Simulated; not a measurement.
**PrMg₃: a bulk modulus from differences**

The cell was found from a structure generator's guess, not taken from experiment.

Level of theory: DFT PBE, scalar-relativistic, plane waves, PAW, and for the lanthanide a 4f-in-core norm-conserving potential. Cutoff 660 eV, Γ-centred 10×10×10 mesh (4-atom cell), Gaussian smearing of 0.10 eV, no spin polarisation.

```yaml
crystal:
  lattice:
    - [4.76695, 0.00000, 0.00000]
    - [0.00000, 4.76695, 0.00000]
    - [0.00000, 0.00000, 4.76695]
  atoms:
    - { symbol: Pr, position: [0.00000, 0.00000, 0.00000] }
    - { symbol: Mg, position: [0.50000, 0.50000, 0.00000] }
    - { symbol: Mg, position: [0.50000, 0.00000, 0.50000] }
    - { symbol: Mg, position: [0.00000, 0.50000, 0.50000] }
```

The cell was set to several volumes, with shape and atoms relaxed at each where symmetry leaves them free. Pressure is positive in compression, and energies count from the lowest row. No row has a gap on its mesh.

| row | V (Å³/atom) | P (GPa) | ΔE (meV/atom) |
| --- | --- | --- | --- |
| 1 | 23.831 | 5.74 | 52.2 |
| 2 | 24.643 | ? | ? |
| 3 | 25.456 | 2.46 | 11.7 |
| 4 | 26.268 | 1.16 | 2.8 |
| 5 | 27.081 | 0.02 | 0.0 |
| 6 | 27.893 | -0.96 | 2.5 |
| 7 | 28.706 | -1.82 | 9.7 |
| 8 | 29.789 | -2.80 | 25.4 |

**Question.** Find B = −V·ΔP/ΔV from rows 4 and 6 and from rows 1 and 3, and from the two its slope B′ and its value B0 at zero pressure.

**Answer.** Rows 4 and 6 give −(26.268 + 27.893)/2 × (-0.96 − (1.16))/(27.893 − 26.268) = 35.3 GPa at a mean pressure of 0.10 GPa. Rows 1 and 3 give −(23.831 + 25.456)/2 × (2.46 − (5.74))/(25.456 − 23.831) = 49.7 GPa at a mean pressure of 4.10 GPa. So B′ = (49.7 − 35.3)/(4.10 − (0.10)) = 3.60 and B0 = 35.3 − 3.60 × (0.10) = 34.9 GPa. A third-order Birch–Murnaghan fit to all the energies gives B0 = 35.0 GPa and B′ = 3.8.

**Question.** Estimate the pressure and energy of row 2.

**Answer.** From row 5, V0 = 27.081 × (1 + (0.02)/34.9) = 27.097 Å³/atom. Murnaghan's form P = (B0/B′)·[(V0/V)^B′ − 1] gives (34.9/3.60) × [(27.097/24.643)^3.60 − 1] = 3.95 GPa; the computed pressure is 3.98 GPa, so the estimate is off by -0.03 GPa. The work of compression from row 3, with the mean of the two pressures, gives ΔE = 11.7 + (3.95 + 2.46)/2 × (25.456 − 24.643)/160.2 × 1000 = 28.0 meV/atom (1 eV/Å³ = 160.2 GPa); the computed value is 27.8 meV/atom.

All volumes keep the k mesh of the relaxed cell. Symmetry constrained the relaxation, so the result can be a saddle point. Another cell of PrMg3 relaxed alike, in Fm-3m, lies 69 meV/atom lower, so this cell isn't the stable form at this level.

The lanthanide is trivalent by construction, without f bands, f moments or other valences.

Wall-clock times with 4 atoms in the input, where recorded: PBE single point (7 runs), 19 to 37 s each; PBE cell relaxation (2 runs), 56 to 90 s each. They ran on one thread of Intel Xeon at 2.5 GHz (Skylake/Cascade Lake). Launch command: `dft run input.yaml --threads 1 --pin off --max-ram 2560MiB --backend cpu --events-out ev --progress --plain --runs-dir out`. The times give a sense of scale, and aren't a controlled comparison. The hosts were shared, so the times are rough. The program was a development build.
